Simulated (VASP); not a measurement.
# SnO₂: convergence, band gap

SnO₂, P4_2/mnm (no. 136), 6 atoms in the cell. TB-mBJ; PAW potentials Sn_d, O (PBE set). VASP 6.6.1.

Wanted: smallest gap over path and mesh within 0.02 eV; direct gap, path and mesh within 0.02 eV.

POSCAR:
```
SnO2
1.0
    4.7380000000      0.0000000000      0.0000000000
    0.0000000000      4.7380000000      0.0000000000
    0.0000000000      0.0000000000      3.1865000000
Sn O
2 4
Direct
    0.5000000000      0.5000000000      0.5000000000
    0.0000000000      0.0000000000      0.0000000000
    0.8071000000      0.1929000000      0.5000000000
    0.6929000000      0.6929000000      0.0000000000
    0.1929000000      0.8071000000      0.5000000000
    0.3071000000      0.3071000000      0.0000000000
```

The series start from ENCUT (eV): 520; k mesh: 4 x 4 x 6; Potential files: Sn_d, O; PREC: Accurate; LASPH: yes; EDIFF (eV): 1e-6; mixing and start: Broyden, LMIXTAU. Each series keeps the choices made before it, and each single choice may use up half of a tolerance. Times cover all steps of a run.

## ENCUT (eV)

| ENCUT (eV) | Smallest gap over path and mesh (eV) | Direct gap, path and mesh (eV) |
|---|---|---|
| 300 | 3.176 | 3.176 |
| 350 | 3.193 | 3.193 |
| 400 | 3.175 | 3.175 |
| 450 | 3.174 | 3.174 |
| 520 | 3.174 | 3.174 |
| 600 | 3.176 | 3.176 |
| 700 | 3.176 | 3.176 |
| 800 | 3.175 | 3.175 |
| 900 | 3.172 | 3.172 |
| 1000 | 3.169 | 3.169 |
| 1200 (reference) | 3.168 | 3.168 |

Chosen: 400, the loosest value from which every tighter one stays within half of the tolerance.

## k mesh

| k mesh | Smallest gap over path and mesh (eV) | Direct gap, path and mesh (eV) | Time (s) |
|---|---|---|---|
| 2 x 2 x 4 | 3.177 | 3.177 | 33 |
| 4 x 4 x 4 | 3.175 | 3.175 | 32 |
| 4 x 4 x 6 | 3.175 | 3.175 | 30 |
| 6 x 6 x 8 | 3.175 | 3.175 | 48 |
| 8 x 8 x 10 (reference) | 3.175 | 3.175 | 88 |

Chosen: 2 x 2 x 4.

## Potential files

| Potential files | Smallest gap over path and mesh (eV) | Direct gap, path and mesh (eV) | Time (s) |
|---|---|---|---|
| Sn, O | 2.852 | 2.852 | 18 |
| Sn_d, O (reference) | 3.177 | 3.177 | 33 |

Chosen: Sn_d, O; the one before it in the list is off by more than half of the tolerance.

## PREC

| PREC | Smallest gap over path and mesh (eV) | Direct gap, path and mesh (eV) | Time (s) |
|---|---|---|---|
| Low | 3.210 | 3.210 | 15 |
| Normal | 3.182 | 3.182 | 16 |
| Accurate (reference) | 3.177 | 3.177 | 33 |

Chosen: Normal.

## LASPH

| LASPH | Smallest gap over path and mesh (eV) | Direct gap, path and mesh (eV) | Time (s) |
|---|---|---|---|
| no | 3.071 | 3.071 | 11 |
| yes (reference) | 3.182 | 3.182 | 16 |

Chosen: yes; the one before it in the list is off by more than half of the tolerance.

## EDIFF (eV)

| EDIFF (eV) | Smallest gap over path and mesh (eV) | Direct gap, path and mesh (eV) | Time (s) |
|---|---|---|---|
| 0.001 | 3.182 | 3.182 | 13 |
| 0.0001 | 3.182 | 3.182 | 15 |
| 1e-5 | 3.182 | 3.182 | 14 |
| 1e-6 | 3.182 | 3.182 | 16 |
| 1e-7 (reference) | 3.182 | 3.182 | 19 |

Chosen: 0.001.

## Mixing and start

| Mixing and start | Smallest gap over path and mesh (eV) | Direct gap, path and mesh (eV) | Time (s) |
|---|---|---|---|
| Broyden, LMIXTAU | 3.182 | 3.182 | 13 |
| LMIXTAU off | 3.181 | 3.181 | 16 |
| IMIX 1, AMIX 0.2 | 3.181 | 3.181 | 17 |
| IMIX 1, AMIX 0.4 | 3.182 | 3.182 | 11 |
| AMIX 0.2 | 3.182 | 3.182 | 12 |
| ALGO Fast | 3.182 | 3.182 | 12 |
| no PBE start | 3.181 | 3.181 | 13 |

Chosen: Broyden, LMIXTAU; no other choice that stays within half of the tolerance saves 30 % of the time.

## All choices together

| Input | Smallest gap over path and mesh (eV) | Direct gap, path and mesh (eV) | Time (s) |
|---|---|---|---|
| program defaults, coarse mesh (naive) | 3.076 | 3.076 | 10 |
| chosen settings | 3.182 | 3.182 | 13 |
| reference settings throughout | 3.168 | 3.168 | 474 |

The tolerance is met.

## The input

INCAR.step1:
```
ALGO     = Normal         # electronic algorithm
EDIFF    = 1E-5           # SCF threshold, eV
ENCUT    = 400            # plane-wave cutoff, eV
GGA      = PE             # functional
GGA_COMPAT= False        
ISIF     = 2              # what is computed and relaxed
ISMEAR   = 0              # smearing method
KPAR     = 4            
LASPH    = True           # aspherical terms in the spheres
LCHARG   = False          # write CHGCAR
LREAL    = False          # projectors in reciprocal space
LWAVE    = True           # write WAVECAR
NBANDS   = 35             # bands
NELM     = 150            # most SCF steps
PREC     = Normal         # precision mode
SIGMA    = 0.02           # smearing width, eV
```

INCAR.step2, as INCAR.step1 but for:
```
- EDIFF = 1E-5
- GGA = PE
- ISIF = 2
- LWAVE = True
- NELM = 150
+ EDIFF = 0.001
+ ISIF = 0
+ ISTART = 1
+ LMIXTAU = True
+ LWAVE = False
+ METAGGA = MBJ
+ NELM = 300
```

KPOINTS:
```
Automatic mesh
0
Gamma
  2 2 4
  0 0 0
```

KPOINTS_OPT:
```
path GXMGZRAZ,XR,MA
4
line-mode
reciprocal
 0.0000000000  0.0000000000  0.0000000000  G
 0.0000000000  0.5000000000  0.0000000000  X

 0.0000000000  0.5000000000  0.0000000000  X
 0.5000000000  0.5000000000  0.0000000000  M

 0.5000000000  0.5000000000  0.0000000000  M
 0.0000000000  0.0000000000  0.0000000000  G

 0.0000000000  0.0000000000  0.0000000000  G
 0.0000000000  0.0000000000  0.5000000000  Z

 0.0000000000  0.0000000000  0.5000000000  Z
 0.0000000000  0.5000000000  0.5000000000  R

 0.0000000000  0.5000000000  0.5000000000  R
 0.5000000000  0.5000000000  0.5000000000  A

 0.5000000000  0.5000000000  0.5000000000  A
 0.0000000000  0.0000000000  0.5000000000  Z

 0.0000000000  0.5000000000  0.0000000000  X
 0.0000000000  0.5000000000  0.5000000000  R

 0.5000000000  0.5000000000  0.0000000000  M
 0.5000000000  0.5000000000  0.5000000000  A
```

Commands (each step's output is kept before the next begins):
```
cat potpaw_PBE.64/Sn_d/POTCAR potpaw_PBE.64/O/POTCAR > POTCAR
cp INCAR.step1 INCAR
mpirun -np 4 vasp_std > vasp.out
cp INCAR.step2 INCAR
mpirun -np 4 vasp_std > vasp.out
```

Limits: Spin-orbit coupling is left out, and with elements this heavy it changes the gap; with a threshold this loose another algorithm can end at slightly other gaps.

The chosen input took VASP 6.6.1 13 s on 4 cores (AMD EPYC 9R45 (Zen 5)), a shared host.

## An input that fails: ICHARG 11

VASP's message: ERROR: charge density could not be read from file CHGCAR for ICHARG>10.

Changes against the starting input:
```
(step 2)
+ ICHARG = 11
```
